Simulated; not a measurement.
## NaI across functionals

```
Na I
1.0
     0.00000    3.58138    3.58138
     3.58138    0.00000    3.58138
     3.58138    3.58138    0.00000
Na I
1 1
Cartesian
  0.0000 0.0000 0.0000
  1.7907 1.7907 1.7907
```

Atom numbers follow the list: Na1, I2.

The structure comes from a relaxation in the same program, started in the zincblende type, and has space group F-43m. Whether it is a known phase or the ground state wasn't checked.

No spin–orbit coupling, which matters for the heavy atoms here.

One fixed cell is solved with several functionals by LAPW (all electrons), scalar-relativistically. A positive pressure means that the functional wants a larger cell.

The runs use a Γ-centred 10×10×10 k mesh, Fermi–Dirac smearing of 0.05 eV, basis error target 1 meV/atom, no spin polarisation.

```csv
setting,P (GPa),gap over the k mesh and a high-symmetry path (eV),"lowest level at Γ above −25 eV, from the valence-band top or, without a gap, the Fermi level (eV)"
PBE,0.01,3.77,-22.15
LDA,-1.22,3.44,-22.13
PBEsol,-0.43,3.69,-22.02
r²SCAN,?,4.36,?
```

**Question.** Fill in "lowest level at Γ above −25 eV, from the valence-band top or, without a gap, the Fermi level (eV)" for the row "r²SCAN".

**Answer.** -22.92.

**Question.** Fill in "P (GPa)" for the row "r²SCAN".

**Answer.** -0.34.

Run times: 4 timed runs behind this (inputs of 2 atoms) took 9.8 to 15 s of wall time each, on one thread (processor not recorded). The program was a development build.
